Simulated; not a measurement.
The cell is B3SbAs2 as one 6-atom ordering (Imm2) on the zincblende lattice; cell and atoms were relaxed with r2SCAN. As is surrounded by 4 B at 2.07–2.11 Å; B is surrounded by 3 As at 2.08–2.11 Å and 1 Sb at 2.27 Å; Sb is surrounded by 4 B at 2.22–2.27 Å; B is surrounded by 2 As at 2.07 Å and 2 Sb at 2.22 Å.

Space group Imm2 (No. 44). a = 3.491 Å, b = 10.474 Å, c = 4.946 Å, α = 90.00°, β = 90.00°, γ = 90.00°
```csv
atom,site,symmetry,x,y,z
As,4d,m..,0.0000,0.3314,0.9983
B,4d,m..,0.5000,0.3235,0.2362
Sb,2a,mm2,0.0000,0.0000,0.0019
B,2b,mm2,0.5000,0.0000,0.2792
```

4 runs of the program on this cell differ in the functional (and in the settings that go with it). Levels are in eV from each run's valence top; v1 is the last filled band, c1 the first empty one.

Run A, mean stress -1.3 GPa (compression positive):
```tsv
point	v4	v3	v2	v1	c1	c2
Γ	-3.03	-0.25	-0.21	0.00	2.40	3.02
X	-3.52	-3.45	-1.54	-0.50	1.54	1.85
F₀	-4.31	-4.29	-3.88	-2.49	1.75	1.92
```

Run B, mean stress -1.4 GPa (compression positive):
```tsv
point	v4	v3	v2	v1	c1	c2
Γ	-3.08	-0.25	-0.20	0.00	3.07	3.70
X	-3.58	-3.51	-1.56	-0.52	2.21	2.51
F₀	-4.37	-4.35	-3.93	-2.52	2.42	2.59
```

Run C, mean stress 0.0 GPa (compression positive):
```tsv
point	v4	v3	v2	v1	c1	c2
Γ	-2.94	-0.25	-0.20	0.00	1.91	2.52
X	-3.43	-3.37	-1.51	-0.49	1.11	1.42
F₀	-4.17	-4.15	-3.76	-2.43	1.32	1.48
```

Run D, mean stress +1.8 GPa (compression positive):
```tsv
point	v4	v3	v2	v1	c1	c2
Γ	-2.75	-0.23	-0.19	0.00	1.72	2.31
X	-3.24	-3.20	-1.40	-0.46	0.97	1.21
F₀	-3.93	-3.92	-3.54	-2.28	1.16	1.32
```

**Question.** Match the runs to PBE, r2SCAN, HSE06, PBE0.

**Answer.** A is HSE06, B is PBE0, C is r2SCAN, D is PBE. In order of the gap: PBE 0.84, r2SCAN 0.99, HSE06 1.42, PBE0 2.08 eV. The stress vanishes for r2SCAN, which relaxed the cell.

The cell comes from a prototype generator: it can be a known phase or a hypothetical one. Spin polarisation is off.

Spin-orbit coupling is left out, which matters wherever the heavy atoms make up the band edges.

The program warns that its thresholds are loose for a hybrid's stress.

Wall times with 6 atoms in the input: PBE band structure, 17 s; r2SCAN single point, 32 s; PBE relaxation, 65 s; r2SCAN relaxation, 73 s; HSE06 single point, 4.9 min; PBE0 single point, 4.9 min. They ran on 4 threads of Arm Neoverse V1. Launch command: `dft run input.yaml --threads 4 --pin off --max-ram 6451MiB --backend cpu --events-out ev --progress --plain --runs-dir out`. The times give a sense of scale, and aren't a controlled comparison. The hosts were shared, so the times are rough. The program was a development build.
